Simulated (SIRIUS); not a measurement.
Runs of SIRIUS 7.10.0 on CuO. It takes space group P-6m2 (No. 187, hexagonal). The conventional cell has a = 2.836 Å, b = 2.836 Å, c = 2.768 Å, α = 90.00°, β = 90.00°, γ = 120.00°. Cu (site symmetry -6m2) has 6 O at 2.14 Å as nearest neighbours. Around O (site symmetry -6m2) lie 6 Cu at 2.14 Å. Measurements of this composition are mostly on another form, of space group No. 15.

| level | libxc names | gap on the mesh (eV) | pressure (GPa) |
| --- | --- | --- | --- |
| LDA | ["XC_LDA_X", "XC_LDA_C_PW"] | none | -16.9 |
| B86bPBE | ["XC_GGA_X_B86_MGC", "XC_GGA_C_PBE"] | none | (a) |
| AM05 | ["XC_GGA_X_AM05", "XC_GGA_C_AM05"] | none | -9.7 |
| RPBE | ["XC_GGA_X_RPBE", "XC_GGA_C_PBE"] | none | 4.8 |
| EV93PW91 | ["XC_GGA_X_EV93", "XC_GGA_C_PW91"] | none | (b) |

Alike in all rows: task single point; potentials or basis PseudoDojo 0.4.1 PBE standard (scalar relativistic); no spin polarisation; cell as given; k mesh 9 × 9 × 8; cutoff (eV) 1254; smearing fermi-dirac 0.05 eV.

Question: Estimate the missing entries.

Answer: (a) 0.4; (b) 26.1.

Caveats: the potentials were made for another functional, which shifts forces and pressure; an odd number of electrons without spin polarisation forces a metal; a magnetic or distorted state may lie lower; the run has no spin polarisation; semilocal functionals often make such compounds metallic where correlation or magnetic order opens a gap, which also shifts bond lengths; the potentials were made for a functional far from this one (some runs).

A gap of «none» marks a metal or a gap under the smearing width.

Runs at the PBE level aren't shown here.

Wall times with 2 atoms in the input: B86bPBE single point, 51 s; EV93PW91 single point, 51 s; AM05 single point, 51 s; RPBE single point, 52 s; LDA single point, 52 s. They ran on one thread of Arm Neoverse V1. This isn't a like-for-like benchmark. The hosts were shared with other jobs, which can slow a run.
